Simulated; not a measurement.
Level of theory: DFT PBE, scalar-relativistic, plane waves, PAW. All cells share a 420 eV cutoff and Γ-centred k meshes spaced about 0.3 Å⁻¹ or finer (0.25 for metals, 2π included). No spin polarisation.

Temperature and zero-point effects are left out.

Compare these two cells of AsSe3, each relaxed at this level.

A.

```
As Se
1.0
     8.04687    0.00000    0.00000
    -4.02344    6.96880    0.00000
     0.00000    0.00000    4.46602
As Se
2 6
Direct
  0.33333 0.66667 0.60039
  0.66667 0.33333 0.39961
  0.40305 0.35705 0.14019
  0.59695 0.64295 0.85981
  0.35705 0.95400 0.85981
  0.64295 0.04600 0.14019
  0.04600 0.40305 0.85981
  0.95400 0.59695 0.14019
```

B.

```
As Se
1.0
     7.25823    0.00000    0.00000
    -3.62911    6.28581    0.00000
     0.00000    0.00000    5.13426
As Se
2 6
Cartesian
  3.6291 2.0953 2.5671
  0.0000 4.1905 2.5671
  2.2036 3.8168 0.8939
  -2.2036 3.8168 4.2404
  4.4072 0.0000 4.2404
  1.4255 2.4690 4.2404
  -1.4255 2.4690 0.8939
  2.8510 0.0000 0.8939
```

Question: Which form is favoured at zero pressure, and by what margin per atom?

Answer: A is lower, by 46 meV/atom. A has space group P-3 (No. 147), 31.3 Å³/atom and a gap of 0.37 eV on its mesh; B has space group P-31m (No. 162), 29.3 Å³/atom and no gap. Counting Se atoms around As (those within 1.25 times the shortest such distance or 1.15 times the sum of covalent radii), A has As 3 and B has As 6. A and B both hold Se–Se pairs. Even the lower one lies +0.07 eV/atom against the reference forms of the elements (uncorrected), so neither is stable at this level. Both come from trial cells of a structure search, whose lowest cell (R-3m, 25.6 Å³/atom) lies 75 meV/atom below the lower of the two.

No dispersion correction is applied, so the spacing and binding between layers, chains or molecules are poorly described (P-3), and this can change margins and order among such cells. Kohn–Sham gaps at this level usually fall short of measured ones. Small gaps are read on the mesh alone, and bands can cross between its points. With atoms moved at random, A came back. B had no clear such test and can be a saddle point. Some candidate types were left out of the draw beforehand, so a known form may be missing.

Run times: 3 of the runs behind this (PBE cell relaxation; inputs of 8 atoms) took 2.4 to 14 min of wall time each, on one thread of Intel Xeon Platinum 8375C (Ice Lake). Launch command: `dft run input.yaml --threads 1 --pin off --max-ram 2560MiB --backend cpu --events-out ev --progress --plain --runs-dir out`. The hosts were shared, and the program was a development build.
